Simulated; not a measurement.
All numbers below come from DFT PBE, scalar-relativistic, plane waves, PAW. All cells share a 420 eV cutoff and Γ-centred k meshes spaced at most about 0.3 Å⁻¹ (about 0.25 or finer for metals, 2π included). No spin polarisation.

Temperature and zero-point effects are left out.

Compare these two cells of TePtSe3, each relaxed at this level.

A.

Space group R32:H (No. 155). a = 6.541 Å, b = 6.541 Å, c = 10.198 Å, α = 90.00°, β = 90.00°, γ = 120.00°
| atom | site | symmetry | x | y | z |
| --- | --- | --- | --- | --- | --- |
| Te | 3b | 32 | 0.3333 | 0.6667 | 0.1667 |
| Pt | 3a | 32 | 0.0000 | 0.0000 | 0.0000 |
| Se | 9e | .2 | 0.9174 | 0.2508 | 0.1667 |

B.

Space group P4mm (No. 99). a = 4.952 Å, b = 4.952 Å, c = 6.600 Å, α = 90.00°, β = 90.00°, γ = 90.00°
```tsv
atom	site	symmetry	x	y	z
Te	1a	4mm	0.0000	0.0000	0.8771
Pt	1b	4mm	0.5000	0.5000	0.1673
Se	1a	4mm	0.0000	0.0000	0.5116
Se	2c	2mm.	0.0000	0.5000	0.1009
```

Question: Which would you expect to be lower, and how large is the difference?

Answer: B is lower, by 8 meV/atom. A has space group R32 (No. 155), 25.2 Å³/atom and no gap on its mesh; B has space group P4mm (No. 99), 32.4 Å³/atom and no gap. Counting Se atoms around Pt and Te (those within 1.25 times the shortest such distance or 1.15 times the sum of covalent radii; a plus sign parts nearer from farther groups), A has Te 3, Pt 6 and B has Te 1+4, Pt 4. Even the lower one lies +0.21 eV/atom against the reference forms of the elements (uncorrected), so neither is stable at this level. Both come from invented guesses.

For metals, differences of a few meV/atom aren't resolved. Weakly bound directions are ill-defined at this level, which has no dispersion term (P4mm), and this can change margins and order among such cells. Spin–orbit coupling, which can matter for Pt and Te, is left out. Cells relaxed within their symmetry can be saddle points.
